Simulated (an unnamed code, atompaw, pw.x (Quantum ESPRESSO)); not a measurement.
# From atom to crystal: PAW (atompaw) potential for Mo

```json
{
 "Element": "molybdenum (Mo)",
 "Generator": "atompaw 4.2.0.5",
 "Type": "PAW",
 "Functional": "LDA (PW92)",
 "Relativity": "scalar-relativistic",
 "Frozen core": "[Ar] 3d10 4s2",
 "Valence charge": "12",
 "Reference configuration": "4p6 4d5 5s1 5p0",
 "Partial waves": "5s (bound): rc 2.70 bohr; 5s channel at 2.85 Ry: rc 2.70 bohr; 4p (bound): rc 1.75 bohr; 5p (bound, empty): rc 2.70 bohr; 4d (bound): rc 2.15 bohr; 4d channel at 1.9 Ry: rc 2.15 bohr",
 "Local potential": "bessel scheme, radius 2.20 bohr",
 "Core correction": "smooth core density matched at 1.40 bohr",
 "Augmentation charge": "gaussian compensation charge, radius 2.25 bohr; PAW radius 2.70 bohr; waves and projectors: custom rrkj gramschmidtortho"
}
```

Crystal test: fcc Mo in pw.x 7.5, no spin, 14³ k-points, Fermi–Dirac smearing 0.01 Ry, cutoffs 55/550 Ry. The reference is all-electron LAPW (unnamed code) with the same functional, mesh and smearing; V0 and B0 come from Birch–Murnaghan fits to the pressures at five volumes. Errors are pseudo minus all-electron; Δ is the rms difference of the E(V) curves that follow from these fits, minima aligned, over ±6 % about the mean V0. Mesh and smearing are coarse, so the numbers serve the comparison and aren't converged zero-temperature values; the lattice is a test structure that the element need not adopt.

All-electron: a0 = 3.938 Å (V0 = 15.27 Å³/atom), B0 = 265.2 GPa.

**Question.** How far does the potential miss the all-electron equation of state?

**Answer.** mean pressure error (GPa): +3.49; a0 (Å): 3.954; a0 error (%): +0.41; B0 error (%): +1.3; Δ (meV/atom): 11.2.

```csv
V (Å³/atom),P all-electron (GPa),P pseudo (GPa)
14.493,15.36,19.77
14.875,7.32,11.22
15.256,0.23,3.66
15.637,-6.02,-3.00
16.019,-11.54,-8.87
```

**Question.** At the middle volume, how do free energy and pressure move when the wave cutoff is lowered (ecutrho held at 550 Ry)?

**Answer.**

```tsv
cutoff (Ry)	shift of F (meV/atom)	shift of P (GPa)
25	+173.5	-6.70
33	+64.0	-1.41
44	+8.8	-0.53
```

The run at the middle volume (104 k-points, 8 iterations) took about 9.3 s on one core of a shared host (AMD EPYC 9R45 96-Core Processor, 96 threads, 376 GiB, load 70).
